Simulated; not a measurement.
Level of theory: DFT PBE, scalar-relativistic, plane waves, PAW. All cells share a 420 eV cutoff and Γ-centred k meshes spaced about 0.3 Å⁻¹ or finer (0.25 for metals, 2π included). No spin polarisation.

These are static total energies at zero pressure.

Compare these two cells of BeI₂, each relaxed at this level.

A.

Space group P2/c (No. 13). a = 7.749 Å, b = 6.849 Å, c = 6.135 Å, α = 90.00°, β = 107.40°, γ = 90.00°
```
atom  site  symmetry       x       y       z
  Be    2e         2  0.0000  0.4999  0.2500
   I    4g         1  0.8200  0.6939  0.4320
```

B.

Space group P2_1/m (No. 11). a = 3.931 Å, b = 7.573 Å, c = 8.279 Å, α = 90.00°, β = 96.20°, γ = 90.00°
| atom | site | symmetry | x | y | z |
| --- | --- | --- | --- | --- | --- |
| Be | 2e | m | 0.9694 | 0.2500 | 0.3720 |
| I | 2e | m | 0.0324 | 0.2500 | 0.6432 |
| I | 2e | m | 0.4313 | 0.2500 | 0.2041 |

Problem. Which is lower in energy, and by how much?

Solution. A is lower, by 147 meV/atom. A has space group P2/c (No. 13), 51.8 Å³/atom and a gap of 4.20 eV on its mesh; B has space group P2_1/m (No. 11), 40.8 Å³/atom and a gap of 2.44 eV. Counting I atoms around Be (those within 1.25 times the shortest such distance or 1.15 times the sum of covalent radii, 1.27 where that leaves under three), A has Be 4 and B has Be 3. Both come from trial cells of a structure search.

Weakly bound directions are ill-defined at this level, which has no dispersion term (P2/c, P2_1/m), and this can change margins and order among such cells. These runs have no spin–orbit coupling, which can matter for I. Kohn–Sham gaps at this level usually fall short of measured ones. The missing spin–orbit coupling can work the other way here. With atoms moved at random, A came back. B had no clear such test and can be a saddle point.

Wall-clock times, where recorded: PBE cell relaxation (2 runs, 6 atoms), 26 to 78 s each on one thread; PBE phonon run, 2.5 min on 3 threads. They ran on Intel Xeon 6975P-C (Granite Rapids). Launch command of the longest: `dft run input.yaml --threads 3 --pin off --max-ram 7680MiB --backend cpu --events-out ev --progress --plain --runs-dir out`. The times give a sense of scale, and aren't a controlled comparison. The hosts were shared with other jobs. The program was a development build.
